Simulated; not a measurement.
input.yaml

```yaml
crystal:
  lattice:
    - [3.5249839455, 0.0, 0.0]
    - [0.0, 3.5249839455, 0.0]
    - [0.0, 0.0, 3.5249839455]
  atoms:
    - { symbol: Ca, position: [0.0, 0.0, 0.0] }
hamiltonian:
  xc: pbe
  pseudopotentials:
    kind: paw
    paw:
      Ca: "pseudopotentials/Ca.paw"
basis:
  ecutwfc: 420
  fft_grid_basis: typed
kpoints:
  mp_grid: { grid: [15, 15, 15], shift: [0, 0, 0] }
magnetization:
  spin_polarized: false
scf:
  occupations: { method: fermi_dirac, width: 0.1 }
```

Output

```
Engine: dft, x86_64-unknown-linux-gnu
Pseudopotentials: kind: paw
Pseudopotential: Ca, paw, valence charge 10, recommended cutoff 420 eV (normal) 
Functional definition: PBE
  parameter kappa = 0.804
  parameter beta = 0.06672455060314922
  exchange = pbe_x(kappa = kappa, mu = beta*pi^2/3)
  correlation = pbe_c(beta = beta)
Crystal: 1 atoms, lattice volume = 43.800 Å³
Basis set: ecut = 420 eV, 847 PW (Γ)
Bands: 9, of which v1, the nominal top of the filled ones, is band 5 counted from 1 (4 counted from 0)
Symmetry: 48 space group operations
Space group: Pm-3m (ITA 221), of the structure as read, at distance tolerance 3.5e-5 Å
k-points: 120 of 3375
Non-local potential: Ca, projectors of the file, l = 0: 3, l = 1: 2, l = 2: 2
PAW form: soft (Blöchl's): semilocal exchange-correlation on the pseudo side does not see the compensation charge
PAW one-centre angular grid: Ca, 110 points (default); XC on 64 Gauss nodes
Initial density: superposition of atomic densities (neutral atoms: chi_scale 0, normalization atom), corrected by the library's trained network
Initial wavefunctions: pseudopotential atomic-orbital guess
Functional: x = pbe(κ = 0.804, μ = 0.2195149727645171), c = pbe(β = 0.06672455060314922)
SCF iter   1: F=—  HF=-1816.483776 eV  |F-HF|=—  |Δ(HF+E_count)|=         —  Δρ=1.92e-3  dr2=2.98e-3  ethr=1.77e-3  ⟨swp⟩=5.7  Hψ=8712  notcnv=0
SCF iter   2: F=—  HF=-1816.483841 eV  |F-HF|=—  |Δ(HF+E_count)|=   6.41e-5  Δρ=1.30e-3  dr2=1.45e-3  ethr=2.98e-5  ⟨swp⟩=1.1  Hψ=2051  notcnv=0
SCF iter   3: F=—  HF=-1816.483844 eV  |F-HF|=—  |Δ(HF+E_count)|=   3.37e-6  Δρ=3.46e-4  dr2=1.28e-4  ethr=1.45e-5  ⟨swp⟩=1.3  Hψ=1117  notcnv=0
SCF iter   4: F=—  HF=-1816.483805 eV  |F-HF|=—  |Δ(HF+E_count)|=   3.86e-5  Δρ=7.23e-5  dr2=1.15e-6  ethr=1.28e-6  ⟨swp⟩=2.7  Hψ=1635  notcnv=0
SCF iter   5: F=—  HF=-1816.483808 eV  |F-HF|=—  |Δ(HF+E_count)|=   2.39e-6  Δρ=1.48e-5  dr2=2.42e-7  ethr=1.15e-8  ⟨swp⟩=2.8  Hψ=1716  notcnv=0
SCF iter   6: F=-1816.483808 eV  HF=-1816.483808 eV  |F-HF|=4.25e-9  |Δ(HF+E_count)|=   9.29e-8  Δρ=2.52e-6  dr2=6.21e-9  ethr=1.00e-9  ⟨swp⟩=2.0  Hψ=2167  notcnv=0
SCF 1 converged in 6 iterations: F = -1816.483808 eV  dr2 = 6.21e-9
SCF converged after 6 iterations
Free energy (F): -1816.483808 eV
Harris-Foulkes:  -1816.483808 eV  (|F-HF|=4.25e-9)
Internal energy: -1816.449675 eV  (E = F + TS)
E sigma→0 (E₀):  -1816.466741 eV
Entropy (-TS):   -0.034133 eV (-34.133 meV/atom)
Fermi energy:    4.610163 eV
--- Per-component energies (eV) ---
  E_band       = -180.131514
  E_kinetic    = 275.737011
  E_local      = -878.843895  (includes V_loc(G=0)·N_el)
  E_nonlocal   = 63.786148
  E_hartree    = 296.493752
  E_xc         = -135.827516
  E_vxc        = -169.299170  (∫ρ·V_xc dr)
  E_paw        = -858.273694  (= ΣΔE_a)
  E_vpaw       = -64.496892  (= ΣTr[D̂ρ^β])
  E_aug_tail   = -0.000006  (compensation charges beyond the density's cutoff)
  E_ewald      = -579.521474
  E_smearing   = -0.034133  (= −TS)
  E_closure    = -0.000000  (closes the sum)
  Σ components = -1816.483808   (vs F -1816.483808, Δ=0.00e0)
```

The run behind this took 2.7 s (wall time) on one thread (processor not recorded). The program was a development build.
